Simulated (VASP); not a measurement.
# LiF in VASP: work function with PBE

Aim: the work function of LiF with PBE.

Program: VASP 6.6.1. These are calculated values, not measurements. Logs are shortened: lines on timing, memory, paths and dates and some standing lists are left out, and cuts for length are marked.

### 1 The slab as given

The cell holds a slab with vacuum, 8 atoms: a = 2.843 Å, b = 2.843 Å, c = 20.030 Å, α = 90.00°, β = 90.00°, γ = 90.00°.

The cell was built by a generator and needn't be a form met in nature.

### 2 Work function, PBE

INCAR reads:

```
SYSTEM = LiF
PREC = Accurate
ENCUT = 520
EDIFF = 1E-6
ISMEAR = 0
SIGMA = 0.03
LREAL = .FALSE.
LASPH = .TRUE.
NELM = 80
ALGO = Normal
ISIF = 2
LWAVE = .FALSE.
LCHARG = .TRUE.
LDIPOL = .TRUE.
IDIPOL = 3
DIPOL = 0.5 0.5 0.500
GGA = PE
LVHAR = .TRUE.
LVACPOTAV = .TRUE.
KPAR = 2
```

KPOINTS reads:

```
Automatic mesh
0
G
  9 9 1
  0 0 0
```

POSCAR reads:

```
LiF                                     
1.0
    2.8425693000      0.0000000000      0.0000000000
    0.0000000000      2.8425693000      0.0000000000
    0.0000000000      0.0000000000     20.0300000000
  Li              F             
     4     4
Direct
     1.0000000000000000    0.0000000000000000    0.3485510023684354
     0.5000000000000000    0.5000000000000000    0.4482017725034020
     0.0000000000000000    0.0000000000000000    0.5517982274965979
     0.5000000000000000    0.5000000000000000    0.6514489976315645
     0.5000000000000000    0.5000000000000000    0.3451621236930478
     0.0000000000000000    0.0000000000000000    0.4488280131580819
     0.5000000000000000    0.5000000000000000    0.5511719868419183
     1.0000000000000000    1.0000000000000000    0.6548378763069521
```

Potentials or basis: VASP PAW PBE potentials, release 64 (Li_sv, F).

On the command line:

```
$ cat potpaw_PBE.64/Li_sv/POTCAR potpaw_PBE.64/F/POTCAR > POTCAR
$ mpirun -np 2 vasp_std > vasp.out
```

OUTCAR:

```text
SYSTEM = LiF
   PREC = Accurate
   ENCUT = 520
   EDIFF = 1E-6
   ISMEAR = 0
   LREAL = .FALSE.
   LASPH = .TRUE.
   NELM = 80
   ISIF = 2
   GGA = PE

 ion  position               nearest neighbor table
   1  0.000  0.000  0.349-   6 2.01   5 2.01   5 2.01   5 2.01   5 2.01
   2  0.500  0.500  0.448-   6 2.01   6 2.01   6 2.01   6 2.01   7 2.06   5 2.06
   3  0.000  0.000  0.552-   7 2.01   7 2.01   7 2.01   7 2.01   6 2.06   8 2.06
   4  0.500  0.500  0.651-   7 2.01   8 2.01   8 2.01   8 2.01   8 2.01
   5  0.500  0.500  0.345-   1 2.01   1 2.01   1 2.01   1 2.01   2 2.06
   6  0.000  0.000  0.449-   1 2.01   2 2.01   2 2.01   2 2.01   2 2.01   3 2.06
   7  0.500  0.500  0.551-   4 2.01   3 2.01   3 2.01   3 2.01   3 2.01   2 2.06
   8  0.000  0.000  0.655-   4 2.01   4 2.01   4 2.01   4 2.01   3 2.06

  LATTYP: Found a simple tetragonal cell.
 ALAT       =     2.8425693000
 C/A-ratio  =     7.0464421043

  Lattice vectors:

 A1 = (   2.8425693000,   0.0000000000,   0.0000000000)
 A2 = (   0.0000000000,   2.8425693000,   0.0000000000)
 A3 = (   0.0000000000,   0.0000000000,  20.0300000000)

Analysis of symmetry for initial positions (statically):
=====================================================================
 Subroutine PRICEL returns:
 Original cell was already a primitive cell.

 Routine SETGRP: Setting up the symmetry group for a
 simple tetragonal supercell.

 Subroutine GETGRP returns: Found 16 space group operations
 (whereof  8 operations were pure point group operations)
 out of a pool of 16 trial point group operations.

The static configuration has the point symmetry C_4v.
 The point group associated with its full space group is D_4h.

Analysis of symmetry for dynamics (positions and initial velocities):
=====================================================================
 Subroutine PRICEL returns:
 Original cell was already a primitive cell.

 Routine SETGRP: Setting up the symmetry group for a
 simple tetragonal supercell.

 Subroutine GETGRP returns: Found 16 space group operations
 (whereof  8 operations were pure point group operations)
 out of a pool of 16 trial point group operations.

The dynamic configuration has the point symmetry C_4v.
 The point group associated with its full space group is D_4h.

 Subroutine INISYM returns: Found 16 space group operations
 (whereof  8 operations are pure point group operations),
 and found     1 'primitive' translations

----------------------------------------------------------------------------------------

                                     Primitive cell

  volume of cell :     161.8464

  direct lattice vectors                    reciprocal lattice vectors
     2.842569300  0.000000000  0.000000000     0.351794414  0.000000000  0.000000000
     0.000000000  2.842569300  0.000000000     0.000000000  0.351794414  0.000000000
     0.000000000  0.000000000 20.030000000     0.000000000  0.000000000  0.049925112

  length of vectors
     2.842569300  2.842569300 20.030000000     0.351794414  0.351794414  0.049925112

  position of ions in fractional coordinates (direct lattice)
     0.000000000  0.000000000  0.348551002
     0.500000000  0.500000000  0.448201773
     0.000000000  0.000000000  0.551798227
     0.500000000  0.500000000  0.651448998
     0.500000000  0.500000000  0.345162124
     0.000000000  0.000000000  0.448828013
     0.500000000  0.500000000  0.551171987
     0.000000000  0.000000000  0.654837876

  ion indices of the primitive-cell ions
   primitive index   ion index
                 1           1
                 2           2
                 3           3
                 4           4
                 5           5
                 6           6
                 7           7
                 8           8

----------------------------------------------------------------------------------------

 KPOINTS: Automatic mesh

Automatic generation of k-mesh.
 Grid dimensions read from file:
 generate k-points for:    9    9    1

 Generating k-lattice:

  Cartesian coordinates                     Fractional coordinates (reciprocal lattice)
     0.039088268  0.000000000  0.000000000     0.111111111  0.000000000  0.000000000
     0.000000000  0.039088268  0.000000000     0.000000000  0.111111111  0.000000000
     0.000000000  0.000000000  0.049925112     0.000000000  0.000000000  1.000000000

  Length of vectors
     0.039088268  0.039088268  0.049925112

  Shift w.r.t. Gamma in fractional coordinates (k-lattice)
     0.000000000  0.000000000  0.000000000

 Subroutine IBZKPT returns following result:
 ===========================================

 Found     15 irreducible k-points:

 Following reciprocal coordinates:
            Coordinates               Weight
  0.000000  0.000000  0.000000      1.000000
  0.111111  0.000000  0.000000      4.000000
  0.222222  0.000000  0.000000      4.000000
  0.333333  0.000000  0.000000      4.000000
  0.444444  0.000000  0.000000      4.000000
  0.111111  0.111111  0.000000      4.000000
  0.222222  0.111111  0.000000      8.000000
  0.333333  0.111111  0.000000      8.000000
  0.444444  0.111111  0.000000      8.000000
  0.222222  0.222222  0.000000      4.000000
  0.333333  0.222222  0.000000      8.000000
  0.444444  0.222222  0.000000      8.000000
  0.333333  0.333333  0.000000      4.000000
  0.444444  0.333333  0.000000      8.000000
  0.444444  0.444444  0.000000      4.000000
   k-points           NKPTS =     15   k-points in BZ     NKDIM =     15   number of bands    NBANDS=     25
   number of dos      NEDOS =    301   number of ions     NIONS =      8
   total plane-waves  NPLWV =  86400
   dimension x,y,z NGX =    24 NGY =   24 NGZ =  150
   dimension x,y,z NGXF=    48 NGYF=   48 NGZF=  300
   ions per type =               4   4
   NGX,Y,Z   is equivalent  to a cutoff of  14.04, 14.04, 12.45 a.u.
   NGXF,Y,Z  is equivalent  to a cutoff of  28.07, 28.07, 24.90 a.u.
 SYSTEM =  LiF
   PREC   = accura    normal or accurate (medium, high low for compatibility)
   ISTART =      0    job   : 0-new  1-cont  2-samecut
   ICHARG =      2    charge: 1-file 2-atom 10-const
   ISPIN  =      1    spin polarized calculation?
   LNONCOLLINEAR =      F non collinear calculations
   LSORBIT =      F    spin-orbit coupling
   LASPH  =      T    aspherical Exc in radial PAW
   ENCUT  =  520.0 eV  38.22 Ry    6.18 a.u.   5.29  5.29 37.24*2*pi/ulx,y,z
   NELM   =     80;   NELMIN=  2; NELMDL= -5     # of ELM steps
   EDIFF  = 0.1E-05   stopping-criterion for ELM
   LREAL  =      F    real-space projection
   EDIFFG = 0.1E-04   stopping-criterion for IOM
   NSW    =      0    number of steps for IOM
   IBRION =     -1    ionic relax: 0-MD 1-quasi-New 2-CG
   NFREE  =      0    steps in history (QN), initial steepest desc. (CG)
   ISIF   =      2    stress and relaxation
   ISYM   =      2    0-nonsym 1-usesym 2-fastsym
   POTIM  = 0.5000    time-step for ionic-motion
   TEBEG  =    0.0;   TEEND  =   0.0 temperature during run
   PSTRESS=    0.0 pullay stress
   NELECT =      40.0000    total number of electrons
   NUPDOWN=      -1.0000    fix difference up-down
   EMIN   =  10.00;   EMAX   =-10.00  energy-range for DOS
   EFERMI =   0.00;   METHOD = LEGACY
   ISMEAR =     0;   SIGMA  =   0.03  broadening in eV -4-tet -1-fermi 0-gaus
   EFERMI_NEDOS =   21; number of points for ismear=-14 and -15
   IALGO  =     38    algorithm
   IMIX   =      4    mixing-type and parameters
     AMIX     =   0.40;   BMIX     =  1.00
     AMIX_MAG =   1.60;   BMIX_MAG =  1.00
  volume/ion in A,a.u.               =      20.23       136.52
  Fermi-wavevector in a.u.,A,eV,Ry     =   1.027371  1.941449 14.360818  1.055490
  Thomas-Fermi vector in A             =   2.161312
   LORBIT       =      0    0 simple, 1 ext, 2 COOP (PROOUT), +10 PAW based schemes
   GGA     = PE    functional components
   LHFCALC =     F    Hartree Fock is set to
   AEXX    =    0.0000 exact exchange contribution
   IVDW    =     0    specifies the selected vdW correction
   LEPSILON=     F    determine dielectric tensor
   LRPA    =     F    only Hartree local field effects (RPA)
 non-spin polarized calculation
 Gauss-broadening in eV      SIGMA  =   0.03
  energy-cutoff  :      520.00
  volume of cell :      161.85
 maximum number of plane-waves:      4405
 NGX is ok and might be reduce to    24
   NGX = 11   NGY = 11   NGZ = 75

 dipolmoment           0.000000      0.000000      0.000000 electrons x Angstroem

 number of electron      40.0000040 magnetization

 dipolmoment           0.000000      0.000000     -0.000000 electrons x Angstroem

 Free energy of the ion-electron system (eV)
  ---------------------------------------------------
  ext. energy  EPLUGINS =         0.00000000
  ---------------------------------------------------
  free energy    TOTEN  =       -38.28045497 eV

  energy without entropy =      -38.28045497  energy(sigma->0) =      -38.28045497

 E-fermi :  -4.7390     XC(G=0):  -4.6280

 val. band max:       -4.9336391267   @ k =   0.4444   0.0000   0.0000
 cond. band min:       1.9212900974   @ k =   0.0000   0.0000   0.0000
 fundamental gap:      6.8549292241
 Fermi energy:        -4.7390364012

 k-point     1 :       0.0000    0.0000    0.0000
  band No.  band energies     occupation
      1     -46.1172      2.00000
      2     -46.1152      2.00000
      3     -46.0492      2.00000
      4     -46.0198      2.00000
      5     -24.9761      2.00000
      6     -24.6844      2.00000
[... 17 lines left out ...]
     24       4.3270      0.00000
     25       4.4834      0.00000

 k-point     2 :       0.1111    0.0000    0.0000
  band No.  band energies     occupation
      1     -46.1141      2.00000
      2     -46.1125      2.00000
      3     -46.0464      2.00000
      4     -46.0187      2.00000
      5     -24.9501      2.00000
      6     -24.6717      2.00000
[... 17 lines left out ...]
     24       4.5435      0.00000
     25       4.6590      0.00000

 k-point     3 :       0.2222    0.0000    0.0000
  band No.  band energies     occupation
      1     -46.1064      2.00000
      2     -46.1054      2.00000
      3     -46.0392      2.00000
      4     -46.0162      2.00000
      5     -24.8788      2.00000
      6     -24.6425      2.00000
[... 17 lines left out ...]
     24       5.0834      0.00000
     25       5.1609      0.00000

 k-point     4 :       0.3333    0.0000    0.0000
  band No.  band energies     occupation
      1     -46.0977      2.00000
      2     -46.0973      2.00000
      3     -46.0299      2.00000
      4     -46.0146      2.00000
      5     -24.7830      2.00000
      6     -24.6209      2.00000
[... 17 lines left out ...]
     24       5.5415      0.00000
     25       5.9242      0.00000
[... 225 lines left out ...]
 k-point    13 :       0.3333    0.3333    0.0000
  band No.  band energies     occupation
      1     -46.0838      2.00000
      2     -46.0837      2.00000
      3     -46.0138      2.00000
      4     -46.0061      2.00000
      5     -24.5784      2.00000
      6     -24.4914      2.00000
[... 17 lines left out ...]
     24       7.6245      0.00000
     25       7.8550      0.00000

 k-point    14 :       0.4444    0.3333    0.0000
  band No.  band energies     occupation
      1     -46.0798      2.00000
      2     -46.0798      2.00000
      3     -46.0077      2.00000
      4     -46.0050      2.00000
      5     -24.4995      2.00000
      6     -24.4686      2.00000
[... 17 lines left out ...]
     24       8.3913      0.00000
     25       8.8058      0.00000

 k-point    15 :       0.4444    0.4444    0.0000
  band No.  band energies     occupation
      1     -46.0762      2.00000
      2     -46.0762      2.00000
      3     -46.0032      2.00000
      4     -46.0023      2.00000
      5     -24.4354      2.00000
      6     -24.4244      2.00000
[... 17 lines left out ...]
     24       9.3726      0.00000
     25       9.8560      0.00000

------------------------ aborting loop because EDIFF is reached ----------------------------------------

  FORCE on cell =-STRESS in cart. coord.  units (eV):
  Direction    XX          YY          ZZ          XY          YZ          ZX
  --------------------------------------------------------------------------------------
  -------------------------------------------------------------------------------------
  Total       -0.9200664     -0.9200664     -0.2163830      0.0000000      0.0000000      0.0000000
  in kB       -9.1080769     -9.1080769     -2.1420548      0.0000000      0.0000000      0.0000000
  external PRESSURE =      -6.7860695 kB  Pullay stress =       0.0000000 kB

 VOLUME and BASIS-vectors are now :
 -----------------------------------------------------------------------------
  energy-cutoff  :      520.00
  volume of cell :      161.85
      direct lattice vectors                 reciprocal lattice vectors
     2.842569300  0.000000000  0.000000000     0.351794414  0.000000000  0.000000000
     0.000000000  2.842569300  0.000000000     0.000000000  0.351794414  0.000000000
     0.000000000  0.000000000 20.030000000     0.000000000  0.000000000  0.049925112

 POSITION                                       TOTAL-FORCE (eV/Angst)
 -----------------------------------------------------------------------------------
      0.00000      0.00000      6.98148        -0.000000     -0.000000     -0.005622
      1.42128      1.42128      8.97748        -0.000000     -0.000000     -0.003564
      0.00000      0.00000     11.05252        -0.000000     -0.000000      0.003564
      1.42128      1.42128     13.04852        -0.000000      0.000000      0.005622
      1.42128      1.42128      6.91360        -0.000000     -0.000000      0.007044
      0.00000      0.00000      8.99003        -0.000000     -0.000000      0.002681
      1.42128      1.42128     11.03997         0.000000      0.000000     -0.002681
      0.00000      0.00000     13.11640        -0.000000     -0.000000     -0.007044
 -----------------------------------------------------------------------------------
    total drift:                                0.000000      0.000000     -0.000000

  FREE ENERGIE OF THE ION-ELECTRON SYSTEM (eV)
  ---------------------------------------------------
  free  energy   TOTEN  =       -38.2804549668 eV

  energy  without entropy=      -38.2804549668  energy(sigma->0) =      -38.28045497

 vacuum level on the upper side and lower side of the slab         2.736         2.736
```

Wall time 64 s (2 MPI ranks of Intel Xeon Platinum 8259CL at 2.50GHz (Skylake/Cascade Lake), shared host); peak memory 0.28 GiB.

What came out:

| Item | Value |
| --- | --- |
| Free energy | -38.2805 eV |
| Largest force | 0.007 eV/Å |
| Band gap on the k mesh | 6.85 eV, indirect (least direct gap 6.98 eV) |
| Ionisation potential of the upper face | 7.67 eV |

Forces on the atoms (eV/Å):
```
Li   0.000  0.000 -0.006
Li   0.000  0.000 -0.004
Li   0.000  0.000  0.004
Li   0.000  0.000  0.006
F    0.000  0.000  0.007
F    0.000  0.000  0.003
F    0.000  0.000 -0.003
F    0.000  0.000 -0.007
```

Caveat: the cutoff is under 1.25 times the usual one of these potentials, so pressure, stress and relaxed cells hold a basis-set (Pulay) error.
